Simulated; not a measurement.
**HfCo: input and output**

input.yaml

```yaml
crystal:
  lattice:
    - [3.277508, 0.0, 0.0]
    - [0.0, 3.277508, 0.0]
    - [0.0, 0.0, 3.277508]
  atoms:
    - { symbol: Co, position: [0.0, 0.0, 0.0] }
    - { symbol: Hf, position: [0.5, 0.5, 0.5] }
  symmetry: { tolerance: 0.0003 }
kpoints:
  mp_grid: { grid: [10, 10, 10], shift: [0, 0, 0] }
  band_path:
    path:
      - [0.0, 0.0, 0.0]
      - [0.0, 0.5, 0.0]
      - [0.5, 0.5, 0.0]
      - [0.0, 0.0, 0.0]
      - [0.5, 0.5, 0.5]
      - [0.0, 0.5, 0.0]
      - [0.5, 0.5, 0.5]
      - [0.5, 0.5, 0.0]
    npoints: 8
magnetization:
  spin_polarized: false
scf:
  occupations: { method: fermi_dirac }
  lower_state_search: "off"
  max_iter: 200
hamiltonian:
  pseudopotentials: { kind: paw }
  xc: pbe
basis:
  ecutwfc: 420
  fft_grid_basis: typed
output:
  forces: true
  stress: true
  eigenvalues: true
  bader: true
  populations: true
  elf: true
  write_potential: true
  volumetric_format: npy
  dos:
    e_range: [-12, 8]
    de: 0.05
    projected: { site_lists: { Co: [Co], Hf: [Hf] } }
checkpoint:
  read: saved_state
```

The saved state is an earlier solution for the same cell, perhaps on another mesh. 

Excerpt of what it printed:

```
SCF iter   1: F=—  Δρ=2.65e-3  dr2=2.87e-3
SCF iter   2: F=—  Δρ=1.48e-3  dr2=1.02e-3
SCF iter   3: F=—  Δρ=2.18e-4  dr2=2.83e-5
SCF iter   4: F=—  Δρ=1.16e-4  dr2=2.29e-6
SCF iter   5: F=—  Δρ=4.37e-5  dr2=4.87e-7
SCF iter   6: F=-20848.0758 eV  Δρ=1.97e-5  dr2=9.70e-8
Free energy (F): -20848.0758 eV
Harris-Foulkes:  -20848.0758 eV  (|F-HF|=5.14e-8)
Internal energy: -20847.9893 eV  (E = F + TS)
E sigma→0 (E₀):  -20848.0326 eV
Entropy (-TS):   -0.0865 eV (-43.240 meV/atom)
Fermi energy:    18.2231 eV
--- Per-component energies (eV) ---
  E_band       = -259.9528
  E_kinetic    = 873.6883
  E_local      = -8111.7131  (includes V_loc(G=0)·N_el)
  E_nonlocal   = -789.2811
  E_hartree    = 3652.0442
  E_xc         = -457.1583
  E_vxc        = -468.7177  (∫ρ·V_xc dr)
  E_paw        = -8443.6295  (= ΣΔE_a)
  E_vpaw       = 931.9697  (= ΣTr[D̂ρ^β])
  E_aug_tail   = 0.0000  (compensation charges beyond the density's cutoff)
  E_ewald      = -7571.9400
  E_smearing   = -0.0865  (= −TS)
--- Stress (GPa, compression-positive) ---
      -14.9588       0.0000       0.0000
        0.0000     -14.9588       0.0000
        0.0000       0.0000     -14.9588
  P = ⅓ Tr σ = -14.9588 GPa (-149.588 kbar)
--- Bader charges: 2 sites ---
  site symbol  charge [e]  shift [e]
     0     Co     -1.2494     0.0000
     1     Hf      1.2494     0.0000
```

Origin: a known structure type with other elements, at an estimated volume, so it need not be a known compound. Caveats: no spin polarisation, so a magnetic state may lie lower.

Timing: the run behind this (2 atoms in its input) took 7.7 s on one thread (processor not recorded). The program was a development build.
